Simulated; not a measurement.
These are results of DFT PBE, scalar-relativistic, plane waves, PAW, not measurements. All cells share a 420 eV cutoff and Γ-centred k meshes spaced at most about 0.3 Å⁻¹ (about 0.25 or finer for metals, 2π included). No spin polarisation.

Temperature and zero-point effects are left out.

Question: Order these relaxed structures of Ga2SnSe3 by energy, lowest first, with the energy over the lowest of them.
A.

```
CELL_PARAMETERS angstrom
4.24979 0.00000 0.00000
0.00000 4.24979 0.00000
0.00000 0.00000 9.46882
ATOMIC_POSITIONS crystal
Ga 0.00000 0.00000 0.69108
Ga 0.00000 0.00000 0.30892
Sn 0.00000 0.00000 0.00000
Se 0.00000 0.50000 0.50000
Se 0.50000 0.00000 0.50000
Se 0.50000 0.50000 0.00000
```

B.

```
CELL_PARAMETERS angstrom
5.14396 0.00000 0.00000
-2.57198 4.45480 0.00000
0.00000 0.00000 8.49037
ATOMIC_POSITIONS crystal
Ga 0.66667 0.33333 0.50000
Ga 0.33333 0.66667 0.00000
Sn 0.66667 0.33333 0.00000
Se 0.00000 0.00000 0.35978
Se 0.00000 0.00000 0.64022
Se 0.00000 0.00000 0.00000
```

C.

```
CELL_PARAMETERS angstrom
3.55718 0.00000 0.00000
0.00000 3.55718 0.00000
0.00000 0.00000 10.57417
ATOMIC_POSITIONS crystal
Ga 0.00000 0.00000 0.34637
Ga 0.00000 0.00000 0.65363
Sn 0.00000 0.00000 0.00000
Se 0.50000 0.50000 0.16834
Se 0.50000 0.50000 0.50000
Se 0.50000 0.50000 0.83166
```

D.

```
CELL_PARAMETERS angstrom
3.96630 0.00000 0.00000
0.00000 3.96630 0.00000
0.00000 0.00000 9.83478
ATOMIC_POSITIONS crystal
Ga 0.00000 0.50000 0.61634
Ga 0.50000 0.00000 0.38366
Sn 0.00000 0.00000 0.00000
Se 0.00000 0.50000 0.34859
Se 0.50000 0.00000 0.65141
Se 0.50000 0.50000 0.00000
```

Answer: D (0 meV/atom), C (144 meV/atom), A (170 meV/atom), B (428 meV/atom). Forms: D P-4m2; C P4/mmm; A P4/mmm; B P-6m2. Counting Se atoms around Ga and Sn (those within 1.25 times the shortest such distance or 1.15 times the sum of covalent radii, 1.27 where that leaves under three; the shortest distance is added where it exceeds 1.18 times the sum of covalent radii; a slash parts the counts of unlike sites): D has Ga 5, Sn 4; C has Ga 8 from 3.0 Å, Sn 8 from 3.1 Å; A has Ga 4, Sn 4; B has Ga 3 from 3.0 Å/6 from 3.2 Å, Sn 3. B holds Se–Se pairs (shortest 2.38 Å) (bonds between like non-metal atoms; other contacts aren't counted). All come from invented guesses. The lowest form computed isn't among them: it has space group P4mm (No. 99), 23.4 Å³/atom and lies 119 meV/atom below the best shown.

The k mesh leaves some 4 meV/atom of noise in the energy of each metallic cell. Weakly bound directions are ill-defined at this level, which has no dispersion term (P-4m2, P-6m2), and this can change margins and order among such cells. Cells relaxed within their symmetry can be saddle points. Some structure types and database cells were kept out of the candidates from the start, so a known form may be missing.
